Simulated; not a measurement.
The calculation used DFT PBE, scalar-relativistic, plane waves, PAW. Settings: cutoff 420 eV, Γ-centred meshes spaced at most about 0.3 Å⁻¹, and about 0.25 Å⁻¹ or finer for metals (2π included), Gaussian smearing. No spin polarisation.

These are static total energies at zero pressure.

Two relaxed structures of Sn2Te3O:

A.

```xyz
6
Lattice="4.2612 0.0000 0.0000 0.0000 4.2612 0.0000 0.0000 0.0000 10.1539" Properties=species:S:1:pos:R:3 pbc="T T T"
Sn    2.1306    2.1306    7.0455
Sn    0.0000    0.0000    4.3900
Te    2.1306    0.0000    9.5876
Te    0.0000    2.1306    9.5876
Te    2.1306    2.1306    3.6308
O     0.0000    0.0000    6.3739
```

B.

```xyz
6
Lattice="-3.0809 3.0809 5.0978 3.0809 -3.0809 5.0978 3.0809 3.0809 -5.0978" Properties=species:S:1:pos:R:3 pbc="T T T"
Sn    0.0000    3.0809    2.5489
Sn    3.0809    0.0000    2.5489
Te    0.0000    0.0000    7.0814
Te    0.0000    0.0000    3.1143
Te    0.0000    0.0000    0.0000
O     0.0000    0.0000    5.0978
```

Task: Which form is favoured at zero pressure, and by what margin per atom?

Result: A is lower, by 220 meV/atom. A has space group P4mm (No. 99), 30.7 Å³/atom and no gap on its mesh; B has space group I4/mmm (No. 139), 32.3 Å³/atom and no gap. The shortest distance is 1.98 Å (Sn–O) in A and 1.98 Å (Te–O) in B. A holds Te–Te nets (shortest 3.01 Å); in B the shortest Te–Te distance is 3.11 Å, near bonding range too. In A, Sn on its first site has 4 O at 3.09 Å and 5 Te at 3.32–3.41 Å; Te on a site of symmetry 2mm is surrounded by 4 Te at 3.01 Å and 2 Sn at 3.32 Å; around O lie 1 Sn at 1.98 Å and 4 Sn at 3.09 Å; 2 more sites not described. In B, Sn has 4 Te at 3.13 Å; Te on a site of symmetry 4mm is surrounded by 1 O at 1.98 Å, 1 Te at 3.11 Å and 4 Sn at 3.13 Å; around O lie 2 Te at 1.98 Å; 1 more site not described. Both come from invented guesses.

No dispersion correction is applied, so the spacing and binding between layers, chains or molecules are poorly described (P4mm), and this can change margins and order among such cells. These runs have no spin–orbit coupling, which can matter for Te. The zero gap of I4/mmm may come from the functional, which often closes small gaps. Cells relaxed within their symmetry can be saddle points.
